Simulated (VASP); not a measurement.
Runs of VASP 6.6.1 on Cu2O. The structure is cubic, space group Fm-3m (No. 225). Conventional cell: a = 5.169 Å, b = 5.169 Å, c = 5.169 Å, α = 90.00°, β = 90.00°, γ = 90.00°. Cu (site symmetry -43m) is surrounded by 4 O at 2.24 Å. O (site symmetry m-3m) is surrounded by 8 Cu at 2.24 Å. The cell was built by a generator and needn't be a form met in nature.

```tsv
task	spin	cell	k mesh	cutoff (eV)	mesh quality	gap on the mesh (eV)	pressure (GPa)	moment (μB)	relaxed volume (Å³/atom)
relaxation of cell and atoms	off	relaxed from: species swapped into the TiF2 type (Fm-3m, No. 225)	16 × 16 × 16	600	not flagged	none	-0.1	-	11.53
single point	off	species swapped into the TiF2 type (Fm-3m, No. 225)	16 × 16 × 16	520	not flagged	none	0.1	-	-
single point	collinear, typed start	species swapped into the TiF2 type (Fm-3m, No. 225)	6 × 6 × 6	520	not flagged	none	(a)	0.00	-
relaxation of cell and atoms	collinear, typed start	relaxed from: species swapped into the TiF2 type (Fm-3m, No. 225)	6 × 6 × 6	600	coarse	none	0.1	0.00	11.53
single point	off	as given	16 × 16 × 16	520	not flagged	none	0.6	-	-
```

Alike in all rows: level PBE; potentials or basis VASP PAW PBE potentials, release 64 (Cu, O); smearing gaussian 0.1 eV.

**Question.** Fill in the values left out.

**Answer.** (a) 0.2.

Caveats: some runs use coarse meshes; semilocal functionals often make such compounds metallic where correlation or magnetic order opens a gap, which also shifts bond lengths.

A gap of «none» marks a metal or a gap under the smearing width.

Wall times with 3 atoms in the input: PBE single point (3 runs), 31 to 91 s each; PBE cell relaxation (2 runs), 68 s to 2.6 min each. They ran on one MPI rank of Intel Xeon Platinum 8488C (Sapphire Rapids). Launch command: `mpirun -np 1 vasp_std > vasp.out`. The times give a sense of scale, and aren't a controlled comparison. The hosts were shared, so the times are rough.
